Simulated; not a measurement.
**What DFT gives for Si2N2O**

```xyz
10
Lattice="4.4764 2.7618 0.0000 4.4764 -2.7618 0.0000 0.0000 0.0000 -4.9036" Properties=species:S:1:pos:R:3 pbc="T T T"
Si    1.5667    0.8120   -3.2168
Si    7.3861   -0.8120   -0.7650
Si    7.3861    0.8120   -3.2168
Si    1.5667   -0.8120   -0.7650
N     1.8353    0.7567   -1.6378
N     7.1175   -0.7567   -4.0896
N     7.1175    0.7567   -1.6378
N     1.8353   -0.7567   -4.0896
O     4.4764   -1.3477   -3.7758
O     4.4764    1.3477   -1.3240
```

Single point with PBEsol, no spin polarisation. Cutoff 420 eV, PAW datasets, 6×6×5 Γ-centred k mesh, fermi-dirac filling (width 0.0418 eV).

Problem. What does the stress say?

Solution. The pressure is -7.9 GPa (compression positive), so with the atoms held at these fractions the cell would first shrink; the forces are large, so a full relaxation may end otherwise. The principal stresses -19.7, -15.9, 12.0 GPa differ, so its shape would change too.

Problem. What is the band gap?

Solution. The gap is 4.74 eV, indirect (the least direct gap found is 4.91 eV).

Problem. Which atom feels the largest force, and which way?

Solution. The largest is on Si2 (and as large on other atoms): 5.81 eV/Å, components (1.86, -1.05, -5.40). It makes 167° with the line to a nearest neighbour, N6 at 1.60 Å, pointing away from it.

Problem. What is the formation energy?

Solution. -1.50 eV an atom against the elements' usual phases (free molecules for gases, crystals otherwise, with no correction for O₂ or N₂), so it is bound against them; other compounds may still compete. Relaxing would lower it.

Problem. Which element gives electrons and which takes them?

Solution. Bader charges in e: Si +3.10, N -2.31, O -1.58. In the mean Si gives up most and N takes most.

Problem. What is the character of the valence top and the conduction bottom?

Solution. Within 0.7 eV of the edges, the states project mainly on N p (68 %) and O p (26 %) below the gap and on Si s (43 %) and N s (24 %) above it.

Origin: a known structure type with other elements, at an estimated volume, so it need not be a known compound. Caveats: atoms or cell far from equilibrium.

The run behind this (10 atoms in its input) took 2.1 min on one thread (processor not recorded). The program was a development build.
